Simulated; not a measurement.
Theory: DFT PBE, scalar-relativistic, plane waves, PAW. All cells share a 420 eV cutoff and Γ-centred k meshes spaced about 0.3 Å⁻¹ or finer (0.25 for metals, 2π included). No spin polarisation in the final relaxations.

These are static total energies at zero pressure. All come from trial cells, and lower structures may exist.

Question: Order these relaxed structures of SrTaO2 by energy, lowest first, with the energy over the lowest of them.
A.

```xyz
8
Lattice="4.0346 0.0000 0.0000 0.0000 4.0346 0.0000 0.0000 0.0000 8.0760" Properties=species:S:1:pos:R:3 pbc="T T T"
Sr    2.0173    2.0173    6.0482
Sr    2.0173    2.0173    2.0279
Ta    0.0000    0.0000    0.0000
Ta    0.0000    0.0000    4.0380
O     2.0173    0.0000    0.0000
O     0.0000    2.0173    0.0000
O     0.0000    0.0000    2.0847
O     0.0000    0.0000    5.9913
```

B.

```xyz
16
Lattice="3.9655 0.0000 0.0000 0.0000 3.9655 0.0000 0.0000 0.0000 15.8711" Properties=species:S:1:pos:R:3 pbc="T T T"
Sr    1.9827    0.0000    9.2479
Sr    1.9827    0.0000   13.1803
Sr    0.0000    1.9827    6.6231
Sr    0.0000    1.9827    2.6908
Ta    0.0000    1.9827   11.1742
Ta    0.0000    1.9827   15.3693
Ta    1.9827    0.0000    4.6969
Ta    1.9827    0.0000    0.5018
O     1.9827    1.9827   11.1040
O     0.0000    0.0000   11.1040
O     0.0000    1.9827   13.1742
O     0.0000    1.9827    9.0771
O     1.9827    1.9827    4.7670
O     0.0000    0.0000    4.7670
O     1.9827    0.0000    2.6968
O     1.9827    0.0000    6.7940
```

C.

```xyz
4
Lattice="4.1064 0.0000 0.0000 0.0000 4.1064 0.0000 0.0000 0.0000 3.5044" Properties=species:S:1:pos:R:3 pbc="T T T"
Sr    2.0532    2.0532    0.0000
Ta    0.0000    0.0000    1.7522
O     0.0000    2.0532    1.7522
O     2.0532    0.0000    1.7522
```

Answer: B (0 meV/atom), C (42 meV/atom), A (162 meV/atom). Forms: B P4/nmm; C P4/mmm; A P4/mmm. Counting O atoms around Sr and Ta (those within 1.25 times the shortest such distance or 1.15 times the sum of covalent radii, 1.27 where that leaves under three; a plus sign parts nearer from farther groups; a slash parts the counts of unlike sites): B has Sr 8/1+8, Ta 1/6; C has Sr 8, Ta 4; A has Sr 8, Ta 2/6.

These runs have no spin–orbit coupling, which can matter for Ta. In P4/mmm at 14.8 Å³/atom an odd number of electrons in the primitive cell allows no gap without spin; a larger cell or a magnetic state could open one. Cells relaxed within their symmetry can be saddle points. Some structure types and database cells were kept out of the candidates from the start, so a known form may be missing.

Run times: 6 of the runs behind this (inputs of 4 to 16 atoms; 1 unconverged or failed) lasted 14 s to 2.4 min of wall time each (median 30 s), on one thread of AMD EPYC 9R45 (Zen 5). Launch command: `dft run input.yaml --threads 1 --pin off --max-ram 2560MiB --backend cpu --events-out ev --progress --plain --runs-dir out`. The hosts were shared, so the times are rough. The program was a development build.
